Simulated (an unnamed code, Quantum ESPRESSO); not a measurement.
# Ballistic transmission: 1 layers of Mo in Pd(100), on the host's sites, part 2 of 4

How well does the junction conduct in the ballistic limit? It is: 1 layers of Mo in Pd(100), on the host's sites.

Quantum ESPRESSO 7.5; plane-wave DFT, PBEsol, GBRV ultrasoft pseudopotentials; cross-check by the unnamed code with PAW datasets.

So far. Step 2 (Self-consistent run): The run needed 28 iterations to bring the estimated error under 1e-07 Ry; the largest force on any atom, held or free, is 0.83 eV/Å.

## Step 3: The open system

Level of this step: transmission by pwcond, lead and junction from one cell; plane-wave DFT, PBEsol, GBRV ultrasoft pseudopotentials (Quantum ESPRESSO).

prefixt takes both regions from one run: the lead from 0 to bdl, the scattering region from bdl to bds (units of alat). ikind = 1 puts the same lead on both sides. The program's T_tot counts both spins in a run without spin; the tables below give T per spin.

The input, cond.in:

```
&inputcond
  outdir = './out'
  prefixt = 'scf'
  tran_file = 'cond.dat'
  bdl = 2.8284271247
  bds = 12.7504199091
  ikind = 1
  ewind = 4.0
  epsproj = 1e-05
  nz1 = 7
  energy0 = 0.4
  denergy = -0.4
/
21
  0.00000000 0.00000000 0.01000000
  0.00000000 0.10000000 0.04000000
  0.00000000 0.20000000 0.04000000
  0.00000000 0.30000000 0.04000000
  0.00000000 0.40000000 0.04000000
  0.00000000 0.50000000 0.02000000
  0.10000000 0.10000000 0.04000000
  0.10000000 0.20000000 0.08000000
  0.10000000 0.30000000 0.08000000
  0.10000000 0.40000000 0.08000000
  0.10000000 0.50000000 0.04000000
  0.20000000 0.20000000 0.04000000
  0.20000000 0.30000000 0.08000000
  0.20000000 0.40000000 0.08000000
  0.20000000 0.50000000 0.04000000
  0.30000000 0.30000000 0.04000000
  0.30000000 0.40000000 0.08000000
  0.30000000 0.50000000 0.04000000
  0.40000000 0.40000000 0.04000000
  0.40000000 0.50000000 0.04000000
  0.50000000 0.50000000 0.01000000
3
```

On the command line:

```console
OMP_NUM_THREADS=1 mpirun -n 4 pwcond.x -in cond.in > cond.out
```

What it wrote:

```text
[banner, memory and clock lines left out]
Program PWCOND v.7.5 starts

          URL

     ./out/scf.save/

     IMPORTANT: XC functional enforced from input :
     Exchange-correlation= PBESOL
                           (   1   4  10   8   0   0   0)
     Any further DFT definition will be discarded
     Please, verify this is what you really want

     negative rho (up, down):  1.290E+00 0.000E+00
     Reading collected, re-writing distributed wavefunctions

===== INPUT FILE containing all the regions =====

     GEOMETRY:

     lattice parameter (alat)  =       5.2648  a.u.
     the volume                =    1860.6503 (a.u.)^3
     the cross section         =      27.7179 (a.u.)^2
     l of the unit cell        =      12.7504 (alat)
     number of atoms/cell      =           18
     number of atomic types    =            2

     crystal axes: (cart. coord. in units of alat)
               a(1) = (  1.0000  0.0000  0.0000 )
               a(2) = (  0.0000  1.0000  0.0000 )
               a(3) = (  0.0000  0.0000 12.7504 )

   Cartesian axes

     site n.     atom                  positions (alat units)
          1        Pd     tau(  1)=(  0.0000  0.0000 12.7504  )
          2        Pd     tau(  2)=(  0.5000  0.5000  0.7071  )
          3        Pd     tau(  3)=(  0.0000  0.0000  1.4142  )
          4        Pd     tau(  4)=(  0.5000  0.5000  2.1213  )
          5        Pd     tau(  5)=(  0.0000  0.0000  2.8284  )
          6        Pd     tau(  6)=(  0.5000  0.5000  3.5355  )
          7        Pd     tau(  7)=(  0.0000  0.0000  4.2426  )
          8        Pd     tau(  8)=(  0.5000  0.5000  4.9497  )
          9        Mo     tau(  9)=(  0.0000  0.0000  5.6681  )
         10        Pd     tau( 10)=(  0.5000  0.5000  6.3865  )
         11        Pd     tau( 11)=(  0.0000  0.0000  7.0936  )
         12        Pd     tau( 12)=(  0.5000  0.5000  7.8007  )
         13        Pd     tau( 13)=(  0.0000  0.0000  8.5078  )
         14        Pd     tau( 14)=(  0.5000  0.5000  9.2149  )
         15        Pd     tau( 15)=(  0.0000  0.0000  9.9220  )
         16        Pd     tau( 16)=(  0.5000  0.5000 10.6291  )
         17        Pd     tau( 17)=(  0.0000  0.0000 11.3362  )
         18        Pd     tau( 18)=(  0.5000  0.5000 12.0433  )

     nr1s                      =           24
     nr2s                      =           24
     nr3s                      =          288
     nr1sx                     =           24
     nr2sx                     =           24
     nr3sx                     =          288
     nr1                       =           24
     nr2                       =           24
     nr3                       =          320
     nr1x                      =           24
     nr2x                      =           24
     nr3x                      =          320

 _______________________________
  Radii of nonlocal spheres:

     type       ibeta     ang. mom.          radius (alat units)
       Pd         1         0                    0.4428
       Pd         2         0                    0.4428
       Pd         3         1                    0.4428
       Pd         4         1                    0.4428
       Pd         5         2                    0.4428
       Pd         6         2                    0.4428
       Mo         1         0                    0.4247
       Mo         2         0                    0.4247
       Mo         3         1                    0.4247
       Mo         4         1                    0.4247
       Mo         5         2                    0.4247
       Mo         6         2                    0.4247
----- General information -----

--- T calc. with identical leads (ikind=1) ---

     nrx                       =           24
     nry                       =           24
     nz1                       =            7

     energy0               =         4.0E-01
     denergy               =        -4.0E-01
     nenergy               =          3
     ecut2d                =         4.0E+01
     ewind                 =         4.0E+00
     epsproj               =         1.0E-05

     number of k_|| points=   21
                       cryst. coord.
        k(    1) = (   0.0000000   0.0000000), wk =   0.0100000
        k(    2) = (   0.0000000   0.1000000), wk =   0.0400000
        k(    3) = (   0.0000000   0.2000000), wk =   0.0400000
        k(    4) = (   0.0000000   0.3000000), wk =   0.0400000
        k(    5) = (   0.0000000   0.4000000), wk =   0.0400000
        k(    6) = (   0.0000000   0.5000000), wk =   0.0200000
        k(    7) = (   0.1000000   0.1000000), wk =   0.0400000
        k(    8) = (   0.1000000   0.2000000), wk =   0.0800000
        k(    9) = (   0.1000000   0.3000000), wk =   0.0800000
        k(   10) = (   0.1000000   0.4000000), wk =   0.0800000
        k(   11) = (   0.1000000   0.5000000), wk =   0.0400000
        k(   12) = (   0.2000000   0.2000000), wk =   0.0400000
        k(   13) = (   0.2000000   0.3000000), wk =   0.0800000
        k(   14) = (   0.2000000   0.4000000), wk =   0.0800000
        k(   15) = (   0.2000000   0.5000000), wk =   0.0400000
        k(   16) = (   0.3000000   0.3000000), wk =   0.0400000
        k(   17) = (   0.3000000   0.4000000), wk =   0.0800000
        k(   18) = (   0.3000000   0.5000000), wk =   0.0400000
        k(   19) = (   0.4000000   0.4000000), wk =   0.0400000
        k(   20) = (   0.4000000   0.5000000), wk =   0.0400000
        k(   21) = (   0.5000000   0.5000000), wk =   0.0100000
----- Information about left/right lead -----

     nocros                   =           18
     noins                    =           54
     norb                     =           90
     norbf                    =          270
     nrz                      =           64

      iorb      type   ibeta   ang. mom.   m       position (alat)
        1        1       1        0        1   taunew(   1)=(  0.0000  0.0000  0.0000)
        2        1       2        0        1   taunew(   2)=(  0.0000  0.0000  0.0000)
        3        1       3        1        1   taunew(   3)=(  0.0000  0.0000  0.0000)
        4        1       3        1        2   taunew(   4)=(  0.0000  0.0000  0.0000)
        5        1       3        1        3   taunew(   5)=(  0.0000  0.0000  0.0000)
        6        1       4        1        1   taunew(   6)=(  0.0000  0.0000  0.0000)
        7        1       4        1        2   taunew(   7)=(  0.0000  0.0000  0.0000)
        8        1       4        1        3   taunew(   8)=(  0.0000  0.0000  0.0000)
        9        1       5        2        1   taunew(   9)=(  0.0000  0.0000  0.0000)
       10        1       5        2        2   taunew(  10)=(  0.0000  0.0000  0.0000)
[...]
260        1       4        1        3   taunew( 260)=(  0.0000  0.0000  9.9220)
      261        1       5        2        1   taunew( 261)=(  0.0000  0.0000  9.9220)
      262        1       5        2        2   taunew( 262)=(  0.0000  0.0000  9.9220)
      263        1       5        2        3   taunew( 263)=(  0.0000  0.0000  9.9220)
      264        1       5        2        4   taunew( 264)=(  0.0000  0.0000  9.9220)
      265        1       5        2        5   taunew( 265)=(  0.0000  0.0000  9.9220)
      266        1       6        2        1   taunew( 266)=(  0.0000  0.0000  9.9220)
      267        1       6        2        2   taunew( 267)=(  0.0000  0.0000  9.9220)
      268        1       6        2        3   taunew( 268)=(  0.0000  0.0000  9.9220)
      269        1       6        2        4   taunew( 269)=(  0.0000  0.0000  9.9220)
      270        1       6        2        5   taunew( 270)=(  0.0000  0.0000  9.9220)
 ngper, shell number =           89          15
 ngper, n2d =           89          62
---  E-Ef =    0.4000000  k =    0.0000000   0.0000000
---  ie =          1  ik =          1
 Nchannels of the left tip =            1
 Right moving states:
   k1(2pi/a)   k2(2pi/a)   E-Ef (eV)
   0.4483449  -0.0000115   0.4000000
 Left moving states:
   k1(2pi/a)   k2(2pi/a)   E-Ef (eV)
  -0.4483449  -0.0000115   0.4000000

 to transmit
 Band j to band i transmissions and reflections:
    j         i     |T_ij|^2    |R_ij|^2

    1 -->     1     0.77165     0.22835
   Total T_j, R_j =    0.77165  0.22835

E-Ef(ev), T(x2 spins) =    0.4000000   1.5433036
---  E-Ef =    0.0000000  k =    0.0000000   0.0000000
---  ie =          2  ik =          1
 Nchannels of the left tip =            4
 Right moving states:
   k1(2pi/a)   k2(2pi/a)   E-Ef (eV)
  -0.0962733  -0.0000019   0.0000000
  -0.3381756  -0.0000076   0.0000000
  -0.3381756  -0.0000076   0.0000000
   0.3877589  -0.0000118   0.0000000
 Left moving states:
   k1(2pi/a)   k2(2pi/a)   E-Ef (eV)
   0.0962733  -0.0000019   0.0000000
   0.3381756  -0.0000076   0.0000000
   0.3381756  -0.0000076   0.0000000
  -0.3877590  -0.0000118   0.0000000

 to transmit
 Band j to band i transmissions and reflections:
    j         i     |T_ij|^2    |R_ij|^2

    1 -->     1     0.00082     0.99918
    1 -->     2     0.00000     0.00000
    1 -->     3     0.00000     0.00000
    1 -->     4     0.00000     0.00000
   Total T_j, R_j =    0.00082  0.99918

    2 -->     1     0.00000     0.00000
    2 -->     2     0.05049     0.82274
    2 -->     3     0.00000     0.12677
    2 -->     4     0.00000     0.00000
   Total T_j, R_j =    0.05049  0.94951

    3 -->     1     0.00000     0.00000
    3 -->     2     0.00000     0.12677
    3 -->     3     0.05049     0.82274
    3 -->     4     0.00000     0.00000
   Total T_j, R_j =    0.05049  0.94951

    4 -->     1     0.00000     0.00000
    4 -->     2     0.00000     0.00000
    4 -->     3     0.00000     0.00000
    4 -->     4     0.54761     0.45239
   Total T_j, R_j =    0.54761  0.45239

E-Ef(ev), T(x2 spins) =    0.0000000   1.2988214
---  E-Ef =   -0.4000000  k =    0.0000000   0.0000000
---  ie =          3  ik =          1
 Nchannels of the left tip =            4
 Right moving states:
   k1(2pi/a)   k2(2pi/a)   E-Ef (eV)
   0.1984423  -0.0000020  -0.4000000
   0.3235615  -0.0000122  -0.4000000
   0.4560039  -0.0000077  -0.4000000
   0.4560039  -0.0000077  -0.4000000
 Left moving states:
   k1(2pi/a)   k2(2pi/a)   E-Ef (eV)
  -0.1984423  -0.0000020  -0.4000000
  -0.3235616  -0.0000122  -0.4000000
  -0.4560149  -0.0000077  -0.4000000
  -0.4560149  -0.0000077  -0.4000000

 to transmit
 Band j to band i transmissions and reflections:
    j         i     |T_ij|^2    |R_ij|^2

    1 -->     1     0.00142     0.99858
    1 -->     2     0.00000     0.00000
    1 -->     3     0.00000     0.00000
    1 -->     4     0.00000     0.00000
   Total T_j, R_j =    0.00142  0.99858

    2 -->     1     0.00000     0.00000
    2 -->     2     0.04105     0.95895
    2 -->     3     0.00000     0.00000
    2 -->     4     0.00000     0.00000
   Total T_j, R_j =    0.04105  0.95895

    3 -->     1     0.00000     0.00000
    3 -->     2     0.00000     0.00000
    3 -->     3     0.07010     0.45030
    3 -->     4     0.00000     0.47961
   Total T_j, R_j =    0.07010  0.92990

    4 -->     1     0.00000     0.00000
    4 -->     2     0.00000     0.00000
    4 -->     3     0.00000     0.47960
    4 -->     4     0.07010     0.45030
   Total T_j, R_j =    0.07010  0.92990

E-Ef(ev), T(x2 spins) =   -0.4000000   0.3653348
 ngper, shell number =           91          47
 ngper, n2d =           91          65
[... further energies and points left out ...]
---  E-Ef =    0.4000000  k =    0.5000000   0.5000000
---  ie =          1  ik =         21
 Nchannels of the left tip =            0
 Right moving states:
   k1(2pi/a)   k2(2pi/a)   E-Ef (eV)
 Left moving states:
   k1(2pi/a)   k2(2pi/a)   E-Ef (eV)

 to transmit
          E-Ef(ev), T =    0.4000000   0.0000000
---  E-Ef =    0.0000000  k =    0.5000000   0.5000000
---  ie =          2  ik =         21
 Nchannels of the left tip =            3
 Right moving states:
   k1(2pi/a)   k2(2pi/a)   E-Ef (eV)
  -0.1727236  -0.0000099   0.0000000
  -0.1727236  -0.0000099   0.0000000
  -0.1761653  -0.0000016   0.0000000
 Left moving states:
   k1(2pi/a)   k2(2pi/a)   E-Ef (eV)
   0.1727236  -0.0000099   0.0000000
   0.1727236  -0.0000099   0.0000000
   0.1761653  -0.0000016   0.0000000

 to transmit
 Band j to band i transmissions and reflections:
    j         i     |T_ij|^2    |R_ij|^2

    1 -->     1     0.45502     0.10351
    1 -->     2     0.00000     0.44147
    1 -->     3     0.00000     0.00000
   Total T_j, R_j =    0.45502  0.54498

    2 -->     1     0.00000     0.44147
    2 -->     2     0.45502     0.10351
    2 -->     3     0.00000     0.00000
   Total T_j, R_j =    0.45502  0.54498

    3 -->     1     0.00000     0.00000
    3 -->     2     0.00000     0.00000
    3 -->     3     0.99839     0.00161
   Total T_j, R_j =    0.99839  0.00161

E-Ef(ev), T(x2 spins) =    0.0000000   3.8168502
---  E-Ef =   -0.4000000  k =    0.5000000   0.5000000
---  ie =          3  ik =         21
 Nchannels of the left tip =            4
 Right moving states:
   k1(2pi/a)   k2(2pi/a)   E-Ef (eV)
  -0.2840174  -0.0000100  -0.4000000
  -0.2840174  -0.0000100  -0.4000000
  -0.4218933  -0.0000117  -0.4000000
  -0.4759487  -0.0000016  -0.4000000
 Left moving states:
   k1(2pi/a)   k2(2pi/a)   E-Ef (eV)
   0.2840174  -0.0000100  -0.4000000
   0.2840174  -0.0000100  -0.4000000
   0.4218933  -0.0000117  -0.4000000
   0.4759487  -0.0000016  -0.4000000

 to transmit
 Band j to band i transmissions and reflections:
    j         i     |T_ij|^2    |R_ij|^2

    1 -->     1     0.61963     0.00138
    1 -->     2     0.00000     0.37899
    1 -->     3     0.00000     0.00000
    1 -->     4     0.00000     0.00000
   Total T_j, R_j =    0.61963  0.38037

    2 -->     1     0.00000     0.37899
    2 -->     2     0.61963     0.00138
    2 -->     3     0.00000     0.00000
    2 -->     4     0.00000     0.00000
   Total T_j, R_j =    0.61963  0.38037

    3 -->     1     0.00000     0.00000
    3 -->     2     0.00000     0.00000
    3 -->     3     0.06095     0.93905
    3 -->     4     0.00000     0.00000
   Total T_j, R_j =    0.06095  0.93905

    4 -->     1     0.00000     0.00000
    4 -->     2     0.00000     0.00000
    4 -->     3     0.00000     0.00000
    4 -->     4     0.86334     0.13666
   Total T_j, R_j =    0.86334  0.13666

E-Ef(ev), T(x2 spins) =   -0.4000000   4.3271100
   T_tot     0.40000      0.58229E+00
   T_tot     0.00000      0.98251E+00
   T_tot    -0.40000      0.14038E+01

Note: The following floating-point exceptions are signalling: IEEE_UNDERFLOW_FLAG IEEE_DENORMAL
Note: The following floating-point exceptions are signalling: IEEE_UNDERFLOW_FLAG IEEE_DENORMAL
Note: The following floating-point exceptions are signalling: IEEE_UNDERFLOW_FLAG IEEE_DENORMAL
Note: The following floating-point exceptions are signalling: IEEE_UNDERFLOW_FLAG IEEE_DENORMAL
```

The run finished, but its numbers are not taken as the system's. The fault: channel counts that differ from the second code's on over 12 % of the mesh's weight.

[end of part 2 of 4]

[Logs are printed without paths, hosts, clocks, repeated set-up lines and the standing remarks that a program may print on its own settings, such as how far it seeks lower states.]

[Hosts, paths, dates, database ids (printed as entryN), source tags and the programs' standing remarks are cut or masked in the printed files.]

[Maps of the electrostatic potential energy from the unnamed code leave out the sawtooth potential of an applied field or a dipole correction, so their vacuum need not be flat; planar profiles and work functions include it.]
